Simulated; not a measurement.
Computed with DFT PBE, scalar-relativistic, plane waves, PAW. All cells share a 420 eV cutoff and Γ-centred k meshes spaced at most about 0.3 Å⁻¹ (2π included). No spin polarisation in the final relaxations.

Temperature and zero-point effects are left out.

Two relaxed structures of BeH2:

1.

```
Be H
1.0
     3.49436   -2.10451    0.00000
     3.49436    2.10451    0.00000
    -2.27596    0.00000    6.73079
Be H
4 8
Direct
  0.70735 0.29136 0.75039
  0.29136 0.70735 0.25039
  0.34407 0.90388 0.62528
  0.90388 0.34407 0.12528
  0.61498 0.00821 0.77354
  0.00821 0.61498 0.27354
  0.85996 0.44459 0.93989
  0.44459 0.85996 0.43989
  0.96195 0.17896 0.61715
  0.57389 0.36056 0.16875
  0.36056 0.57389 0.66875
  0.17896 0.96195 0.11715
```

2.

```
Be H
1.0
    -4.12893    4.12893    2.38651
     4.12893   -4.12893    2.38651
     4.12893    4.12893   -2.38651
Be H
6 12
Direct
  0.50000 0.50000 0.00000
  0.25000 0.75000 0.50000
  0.83039 0.62500 0.70539
  0.91961 0.12500 0.29461
  0.37500 0.16961 0.29461
  0.87500 0.08039 0.70539
  0.69609 0.51060 0.88281
  0.62779 0.81328 0.11719
  0.48940 0.30391 0.11719
  0.18672 0.37221 0.88281
  0.12221 0.73940 0.68549
  0.05391 0.43672 0.31451
  0.26060 0.87779 0.31451
  0.56328 0.94609 0.68549
  0.60701 0.39299 0.50000
  0.85701 0.85701 0.71402
  0.14299 0.14299 0.28598
  0.89299 0.10701 0.50000
```

**Question.** Which would you expect to be lower, and how large is the difference?

**Answer.** Cell 1 is lower, by 115 meV/atom. Cell 1 has space group Cc (No. 9), 8.2 Å³/atom and a gap of 5.19 eV on its mesh; cell 2 has space group I4_122 (No. 98), 9.0 Å³/atom and a gap of 4.33 eV. The denser one is the lower, and pressure would at first widen the difference. In cell 1, Be on its first site is surrounded by 4 H at 1.43 Å; around Be on its second site lie 4 H at 1.43–1.44 Å; H on its first site has 2 Be at 1.43–1.44 Å; 3 more sites not described. In cell 2, Be on a site of symmetry 222 has 4 H at 1.50 Å; Be on a site of symmetry 2 has 2 H at 1.34 Å and 2 H at 1.46 Å; H on a site of symmetry 1 is surrounded by 2 Be at 1.46–1.50 Å; 1 more site not described. Both come from invented guesses. The part of the Crystallography Open Database at hand lists BeH2 in space group No. 72, which no cell shown has.

Kohn–Sham gaps at this level usually fall short of measured ones. With hydrogen, zero-point motion can shift such differences by 10 meV/atom or more. Cells relaxed within their symmetry can be saddle points.

Run times: of two of the runs behind this (PBE cell relaxation; inputs of 12 to 18 atoms), the shorter needed 33 s of wall time and the longer 80 s, on one thread of Arm Neoverse N1 or Arm Neoverse V1. Launch command: `dft run input.yaml --threads 1 --pin off --max-ram 2560MiB --backend cpu --events-out ev --progress --plain --runs-dir out`. The hosts were shared with other jobs. The program was a development build.
